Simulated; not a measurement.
Elements on the sites of an ideal hcp lattice, at a guessed lattice constant:

```xyz
12
Lattice="4.1463 2.3939 0.0000 0.0000 4.7878 4.4228 4.1463 -2.3939 4.4228" Properties=species:S:1:pos:R:3 pbc="T T T"
Ru    4.1463   -0.7979    5.5285
Ru    4.1463    3.9899    5.5285
Ru    6.9105    0.7980    3.3171
Ru    2.7642    3.1919    3.3171
Ir    1.3821    3.9898    5.5285
Ir    5.5284    3.1919    3.3171
Ir    4.1463    5.5857    3.3171
Ir    4.1463    0.7979    3.3171
Pt    2.7642    1.5959    5.5285
Pt    5.5285    1.5959    5.5285
Pt    2.7642    1.5959    1.1057
Pt    5.5284    3.1919    7.7398
```

Cell and atoms were relaxed without symmetry on coarser meshes and computed once more. The calculation used DFT PBE, scalar-relativistic, plane waves, PAW.

Plane waves to 420 eV, a k mesh through Γ of 8×6×6 on the computed 12-atom cell and Gaussian smearing (0.10 eV); no spin polarisation.

The relaxation ran on 3×2×2 (shifted) and then 5×4×4 k points with a smearing of 0.1 eV, from sites shaken by 0.02 Å.

Task: What does the relaxation give?

Result: A volume of 14.64 Å³/atom and no gap on the mesh. It lies 0.06 eV/atom above the elements' standard states (static lattices, no corrections for gases). The atoms leave their sites by 0.03 Å (root mean square) and 0.05 Å at most, and the cell stretches by up to 0.8 % at fixed volume.

```yaml
crystal:
  lattice:
    - [4.12875, 2.38210, 0.00298]
    - [0.00224, 4.76617, 4.44890]
    - [4.14068, -2.39673, 4.46607]
  atoms:
    - { symbol: Ru, position: [0.03569, 0.29330, 0.96399] }
    - { symbol: Ru, position: [0.54136, 0.79140, 0.45317] }
    - { symbol: Ru, position: [0.96478, 0.04077, 0.70176] }
    - { symbol: Ru, position: [0.45867, 0.54361, 0.21310] }
    - { symbol: Ir, position: [0.03729, 0.95899, 0.29586] }
    - { symbol: Ir, position: [0.95499, 0.37441, 0.37086] }
    - { symbol: Ir, position: [0.95260, 0.70550, 0.04868] }
    - { symbol: Ir, position: [0.45734, 0.20395, 0.54210] }
    - { symbol: Pt, position: [0.04262, 0.62490, 0.62386] }
    - { symbol: Pt, position: [0.54193, 0.45447, 0.79215] }
    - { symbol: Pt, position: [0.54342, 0.12633, 0.12573] }
    - { symbol: Pt, position: [0.44706, 0.87955, 0.87521] }
```

Spin-orbit coupling is left out, which matters for the bands of heavy elements.

Cost: 2 runs of about 9.5 core-minutes in all (earlier runs that led there not counted), on Arm Neoverse V2 (shared hosts).